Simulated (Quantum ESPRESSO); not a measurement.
Here is a Quantum ESPRESSO 7.5 calculation.

File pw.in:

```
&CONTROL
  calculation = 'scf'
  prefix = 'pwscf'
  outdir = './tmp'
  pseudo_dir = './pseudo'
  tprnfor = .true.
  tstress = .true.
  disk_io = 'low'
/
&SYSTEM
  ibrav = 0
  nat = 2
  ntyp = 2
  ecutwfc = 55
  ecutrho = 440
  nbnd = 16
  occupations = 'smearing'
  smearing = 'fd'
  degauss = 0.00367493
/
&ELECTRONS
  conv_thr = 4d-10
  electron_maxstep = 120
  mixing_beta = 0.5
/
ATOMIC_SPECIES
Ta   180.9479 Ta_pbe_v1.uspp.F.UPF
Te   127.6000 Te_pbe_v1.uspp.F.UPF
CELL_PARAMETERS angstrom
   3.6169455900    0.0000000000    0.0000000000
   0.0000000000    3.6169455900    0.0000000000
   0.0000000000    0.0000000000    3.6169455900
ATOMIC_POSITIONS crystal
Ta     0.0000000000    0.0000000000    0.0000000000
Te     0.5000000000    0.5000000000    0.5000000000
K_POINTS automatic
7 7 7 0 0 0
```

pp_density.in

```
&INPUTPP
  prefix = 'pwscf'
  outdir = './tmp'
  filplot = 'density.dat'
  plot_num = 0
/
&PLOT
  nfile = 1
  filepp(1) = 'density.dat'
  iflag = 3
  output_format = 6
  fileout = 'density.cube'
/
```

The input pp_potential.in:

```
&INPUTPP
  prefix = 'pwscf'
  outdir = './tmp'
  filplot = 'potential.dat'
  plot_num = 11
/
&PLOT
  nfile = 1
  filepp(1) = 'potential.dat'
  iflag = 3
  output_format = 6
  fileout = 'potential.cube'
/
```

Potentials or basis: SSSP 1.3 efficiency PBE.

Run with:

```console
$ OMP_NUM_THREADS=1 pw.x -in pw.in > pw.out
$ OMP_NUM_THREADS=1 pp.x -in pp_density.in > pp_density.out
$ OMP_NUM_THREADS=1 pp.x -in pp_potential.in > pp_potential.out
```

Predict the band gap on the k mesh.

none (metal or under the smearing width).

What does it give for the pressure?

-16.1 GPa.

Caveat: so large a pressure means that the cell lies far from this level's equilibrium, or that cutoff or potentials fall short. The run has no spin-orbit coupling, so splittings on Ta, Te are missing.

The PBE single point behind this (2 atoms in its input) took 28 s of wall time on one thread of Arm Neoverse V1. The host was shared with other jobs.
